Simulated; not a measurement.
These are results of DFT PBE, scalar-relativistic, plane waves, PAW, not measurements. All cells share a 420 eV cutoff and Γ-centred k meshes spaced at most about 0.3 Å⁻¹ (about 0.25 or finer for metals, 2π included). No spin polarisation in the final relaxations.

All energies are static (0 K, no zero-point motion).

Two forms of P were relaxed alike.

A.

```xyz
7
Lattice="2.9271 1.6900 4.3691 -2.9271 1.6900 4.3691 0.0000 -3.3799 4.3691" Properties=species:S:1:pos:R:3 pbc="T T T"
P     0.9838   -1.7311    5.9264
P     1.0073    1.7175    5.9264
P    -1.9911    0.0136    5.9264
P    -0.9838    1.7311    7.1808
P    -1.0073   -1.7175    7.1808
P     1.9911   -0.0136    7.1808
P     0.0000    0.0000    0.0000
```

B.

```xyz
2
Lattice="-1.7113 2.5229 1.8566 1.7113 -2.5229 1.8566 1.7113 2.5229 -1.8566" Properties=species:S:1:pos:R:3 pbc="T T T"
P     1.7113    1.2615    0.1816
P     0.0000    1.2615    1.6750
```

**Question.** Which would you expect to be lower, and how large is the difference?

**Answer.** B is lower, by 181 meV/atom. A has space group R-3 (No. 148), 18.5 Å³/atom and no gap on its mesh; B has space group Imma (No. 74), 16.0 Å³/atom and no gap. Counting all near atoms (those within 1.25 times the shortest such distance or 1.15 times the sum of covalent radii; a plus sign parts nearer from farther groups; a slash parts the counts of unlike sites), A has P 4/6 and B has P 2+2+2. The denser one is the lower, and pressure would at first widen the difference. In A, around P on a site of symmetry 1 lie 4 P at 2.25–2.47 Å; around P on a site of symmetry -3 lie 6 P at 2.47 Å. In B, P has 2 P at 2.27 Å, 2 P at 2.55 Å and 2 P at 2.80 Å. Both come from invented guesses. A third cell relaxed alike, in R-3m, lies 8 meV/atom below the lower of the two; the Imma cell fell into it when its atoms were moved at random. The part of the Crystallography Open Database at hand lists P in space groups No. 2, 13, 64, 123; no cell shown has one of them.

Cells relaxed within their symmetry can be saddle points; a later kick test found a lower structure for P Imma.

Run times: 3 of the runs behind this (PBE cell relaxation; inputs of 2 to 7 atoms) took 52 s to 5.5 min of wall time each, on one thread of Arm Neoverse V1. Launch command: `dft run input.yaml --threads 1 --pin off --max-ram 2560MiB --backend cpu --events-out ev --progress --plain --runs-dir out`. The hosts were shared with other jobs. The program was a development build.
